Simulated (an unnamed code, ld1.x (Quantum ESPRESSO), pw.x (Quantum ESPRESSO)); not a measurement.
# From atom to crystal: ultrasoft potential for rhodium (Rh)

- Element: rhodium
- Generator: ld1.x (Quantum ESPRESSO) 7.5
- Type: ultrasoft
- Functional: PBEsol
- Relativity: scalar-relativistic
- Frozen core: [Kr]
- Valence charge: 9
- Reference configuration: 4d8 5s1 5p0
- Partial waves: 5s (bound): rcut 2.50, rcutus 3.10 bohr; 5s channel at 3.2 Ry: rcut 2.50, rcutus 3.10 bohr; 5p (bound, empty): rcut 2.85, rcutus 3.15 bohr; 5p channel at 1.75 Ry: rcut 2.85, rcutus 3.15 bohr; 4d (bound): rcut 1.55, rcutus 1.70 bohr; 4d channel at -0.15 Ry: rcut 1.55, rcutus 1.70 bohr
- Local potential: all-electron potential smoothed inside 2.35 bohr (lloc = -1)
- Core correction: none
- Augmentation charge: PSQ, radius 1.65 bohr

Crystal test: bcc Rh in pw.x 7.5, no spin, 15³ k-points, Fermi–Dirac smearing 0.01 Ry, cutoffs 85/680 Ry. The reference is all-electron LAPW (unnamed code) with the same functional, mesh and smearing; V0 and B0 come from Birch–Murnaghan fits to the pressures at five volumes. Errors are pseudo minus all-electron; Δ is the rms difference of the E(V) curves that follow from these fits, minima aligned, over ±6 % about the mean V0. Mesh and smearing are coarse, so the numbers serve the comparison and aren't converged zero-temperature values; the lattice is a test structure that the element need not adopt.

```tsv
V (Å³/atom)	P all-electron (GPa)	P pseudo (GPa)
13.245	15.36	25.32
13.593	7.06	15.51
13.942	-0.07	7.12
14.291	-6.19	-0.04
14.639	-11.44	-6.16
```

All-electron: a0 = 3.032 Å (V0 = 13.94 Å³/atom), B0 = 264.3 GPa.

Pseudopotential: mean pressure error (GPa): +7.40; a0 (Å): 3.057; a0 error (%): +0.83; B0 error (%): +2.7; Δ (meV/atom): 21.0. The largest radius (3.15 bohr) exceeds half the bond length (2.48 bohr), so the spheres overlap, which is one possible source of error among others. This is a poor potential for the solid.

Problem. At the middle volume, how do free energy and pressure move when the wave cutoff is lowered (ecutrho held at 680 Ry)?

Solution.

```tsv
cutoff (Ry)	shift of F (meV/atom)	shift of P (GPa)
38	+72.6	-3.47
51	+38.9	-1.37
68	+2.0	+0.07
```

The run at the middle volume (120 k-points, 7 iterations) took about 20 s on one core of a shared host (Neoverse-V2, 96 threads, 742 GiB, load 42).
